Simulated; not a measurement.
Li₃BrO: rattling a relaxed structure

The cell was reached from a generator's guess, though it ends in a space group that the Crystallography Open Database lists for this formula.

All numbers below come from an electronic-structure code, DFT PBE, scalar-relativistic, plane waves, PAW. Settings: cutoff 420 eV, Γ-centred mesh 6×6×6 on the computed 5-atom cell, Gaussian smearing of 0.02 eV; no spin polarisation.

The cell below (5 atoms, space group Pm-3m (No. 221)) is relaxed within its symmetry.

```
Li Br O
1.0
     3.98726    0.00000    0.00000
     0.00000    3.98726    0.00000
     0.00000    0.00000    3.98726
Li Br O
3 1 1
Cartesian
  1.9936 0.0000 1.9936
  0.0000 1.9936 1.9936
  1.9936 1.9936 0.0000
  0.0000 0.0000 0.0000
  1.9936 1.9936 1.9936
```

For the test a repeat of it with 10 atoms (edges 3.99, 3.99, 7.97 Å) was strained at random (σ = 1.5 % a component), the atoms were moved at random (σ = 0.10 Å), and all was relaxed again on a coarse 4×4×2 mesh (in the run’s order of axes) with 0.10 eV smearing, with no symmetry imposed.

Task: Does it come back?

Result: It returns, within 1 meV/atom of the unmoved cell on that mesh and with the same symmetry when read at 0.1 Å (Cmmm at 0.01 Å, so small strains and shifts remain). No instability shows in this cell; modes of other wave vectors, which need another repeat, aren't tested.

Wall time of the runs, where recorded: PBE single point (10 atoms), 1.4 s; PBE cell relaxation (2 runs, 5 to 10 atoms), 3 to 16 s each. They ran on one thread of AMD EPYC 9R45 (Zen 5). Each time covers all that its run computed. The hosts were shared, so the times are rough. The program was a development build.
